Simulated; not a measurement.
## Replacing Hf in HfOs

Level of theory: DFT, PBE, scalar-relativistic, spin polarisation where moments were expected; plane waves to 420 eV with PAW datasets, Gaussian smearing of 0.05 eV.

HfOs was relaxed to zero pressure in the CsCl-type structure.

Symmetry: Pm-3m, No. 221, cubic system. Conventional cell: a = 3.260 Å, b = 3.260 Å, c = 3.260 Å, α = 90.00°, β = 90.00°, γ = 90.00°. Around Hf (site symmetry m-3m) lie 8 Os at 2.82 Å. Os (site symmetry m-3m) has 8 Hf at 2.82 Å as nearest neighbours. Neighbours are those within 15 % of a site's shortest distance, so a longer bond may be listed from one end only.

Results for HfOs: a (Å) 3.260, V (Å³/atom) 17.32, shortest unlike bond (Å) 2.82, gap (eV) metal, B0 (GPa) 216, E_f (eV/atom) -0.66.

Q: All Hf is replaced by Zr and the cell relaxed again in the same space group. What comes out?

A: ZrOs: a (Å) 3.281, V (Å³/atom) 17.66, shortest unlike bond (Å) 2.84, gap (eV) metal, B0 (GPa) 211, E_f (eV/atom) -0.55.

The volume changes by +2.0 %, or +0.7 % in mean length, and the shortest unlike bond by 0.02 Å. The bulk modulus goes from 216.1 to 210.7 GPa. The formation energy moves by 0.11 eV/atom, so HfOs is the more strongly bound against its own elements. Hf has 32 electrons more than Zr, yet its cell differs by only −1.9 % in volume: the lanthanide contraction and relativistic effects offset the extra shell.

The heavy elements are treated without spin–orbit coupling. E_f is the formation energy from the elements run alike, at 0 K, without zero-point energy; it is good to about 0.01 eV/atom as a calculation.

All runs used the PAW datasets of the set soft_2.

Cost: 16 of the runs behind this (PBE single point; inputs of 2 atoms) took 1.2 to 12 s of wall time each (median 1.7 s), on 2 threads of Arm Neoverse V1 (where recorded). Some hosts were shared, and the program was a development build.
